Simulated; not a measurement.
## Structure search for Al3VF

Theory: DFT PBE, scalar-relativistic, plane waves, PAW. Settings: cutoff 420 eV, Γ-centred meshes spaced at most about 0.3 Å⁻¹, and about 0.25 Å⁻¹ or finer for metals (2π included), Gaussian smearing. Spin is collinear in cells that carry moments; the others ran without spin or lost their moments.

The zero of energy is the elements' standard structures at the same level (F₂ as a molecule); no fitted shifts are applied.

These are static total energies at zero pressure. The comparison covers the computed candidates alone. No Hubbard U is applied to the 3d shell of V. The magnetic state reached may not be the lowest.

Invented guesses were relaxed alike, and ends that match in structure, energy and magnetic state were merged. ΔE counts from the first row. Coordination counts Al or V atoms around F (for each partner element, those within 1.25 times its shortest distance or 1.15 times the sum of covalent radii, where it is the nearest in units of that sum or under 1.3; the shortest distance is added where it is long for a bond). The ends were matched against large subsets of the Crystallography Open Database and the Materials Project, so a missing match doesn't prove that a structure is unreported.

| # | reached from | type and space group | atoms | Å³/atom | coordination | ΔE (meV/atom) | gap on mesh (eV) | moments | in databases |
| --- | --- | --- | --- | --- | --- | --- | --- | --- | --- |
| 1 | random cell | Immm (No. 71) | 5 | 15.3 | F 4 | 0 | 0.00 | parallel, 2.0 μB | no match |
| 2 | Cr3IrN type (Pm-3m) | antiperovskite, Pm-3m (No. 221) | 5 | 14.6 | F 6 | 85 | 0.00 | none | no match |
| 3 | PrBPt3 type (P4mm) | P4mm (No. 99) | 5 | 22.1 | F 4 from 2.3 Å | 281 | 0.00 | none | no match |
| 4 | random cell | P4/mmm (No. 123) | 5 | 18.0 | F 2 | 403 | 0.00 | none | no match |
| 5 | CaNiH3 type (Pm-3m) | antiperovskite, Pm-3m (No. 221) | 5 | 24.5 | F 12 from 3.5 Å | 694 | 0.00 | parallel, 2.4 μB | no match |

The lowest: Space group Immm (No. 71), orthorhombic, a = 4.779 Å, b = 4.965 Å, c = 6.440 Å. Around Al on a site of symmetry mm2 lie 1 F at 1.95 Å, 1 Al at 2.53 Å, 2 Al at 2.70 Å and 2 V at 2.79 Å; Al on a site of symmetry mmm is surrounded by 2 F at 2.48 Å and 4 Al at 2.70 Å; around V lie 2 F at 2.39 Å and 4 Al at 2.79 Å; F is surrounded by 2 Al at 1.95 Å, 2 V at 2.39 Å and 2 Al at 2.48 Å. Its energy over the elements is −0.27 eV/atom. It lies below the elements, which doesn't yet make it stable against other compounds or structures. An observed structure of this formula, if there is one, may be missing.

```
Al V F
1.0
    -2.38948    2.48246    3.21984
     2.38948   -2.48246    3.21984
     2.38948    2.48246   -3.21984
Al V F
3 1 1
Direct
  0.30348 0.30348 0.00000
  0.69652 0.69652 0.00000
  0.50000 0.00000 0.50000
  0.00000 0.50000 0.50000
  0.00000 0.00000 0.00000
```

The second: Space group Pm-3m (No. 221), cubic, a = 4.177 Å. Al has 2 F at 2.09 Å, 4 V at 2.95 Å and 8 Al at 2.95 Å; V has 12 Al at 2.95 Å; F has 6 Al at 2.09 Å. Counting Al or V atoms around F, the first has F 4 and the second has F 6. Cells relaxed within their symmetry can be saddle points. Some candidate types were left out of the draw beforehand, so a known form may be missing.
